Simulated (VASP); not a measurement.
The system is LaTe.

```xyz
2
Lattice="0.0000 3.2150 3.2150 3.2150 0.0000 3.2150 3.2150 3.2150 0.0000" Properties=species:S:1:pos:R:3 pbc="T T T"
La    0.0000    0.0000    0.0000
Te    3.2150    3.2150    3.2150
```

The cell was built by a generator and needn't be a form met in nature.

| Quantity | Value |
| --- | --- |
| Program | VASP 6.6.1 |
| Task | relaxation of cell and atoms |
| Functional | PBEsol |
| Potentials or basis | VASP PAW PBE potentials, release 64 (La, Te) |
| Cutoff | 600 eV |
| k mesh | 12 × 12 × 12 |
| Occupations | gaussian, width 0.05 eV |
| Spin | no spin polarisation |

At the start: pressure -1.2 GPa; volume 33.23 Å³/atom.

Problem. How do energy, volume and symmetry change on relaxing?

Solution. Over 3 steps the energy falls by 2.3 meV/atom and the volume is 32.60 Å³/atom (-1.9 %); space group Fm-3m (No. 225, to 0.05 Å).

Step by step:
| step | energy change (eV) | largest force (eV/Å) | pressure (GPa) | volume (Å³) |
| --- | --- | --- | --- | --- |
| 1 | 0.0000 | 0.0000 | -1.16 | 66.46 |
| 2 | -0.0014 | 0.0000 | 1.02 | 64.17 |
| 3 | -0.0046 | 0.0000 | 0.00 | 65.20 |

Final structure:
```yaml
crystal:
  lattice:
    - [0.00000, 3.19453, 3.19453]
    - [3.19453, 0.00000, 3.19453]
    - [3.19453, 3.19453, 0.00000]
  atoms:
    - { symbol: La, position: [0.00000, 0.00000, 0.00000] }
    - { symbol: Te, position: [0.50000, 0.50000, 0.50000] }
```

Caveat: the PAW data sets were made with another functional, which shifts forces and pressure a little.

The PBEsol cell relaxation behind this (2 atoms in its input) took 2.3 min on one MPI rank of Intel Xeon Platinum 8488C (Sapphire Rapids). Launch command: `mpirun -np 1 vasp_std > vasp.out`. The host was shared with other jobs.
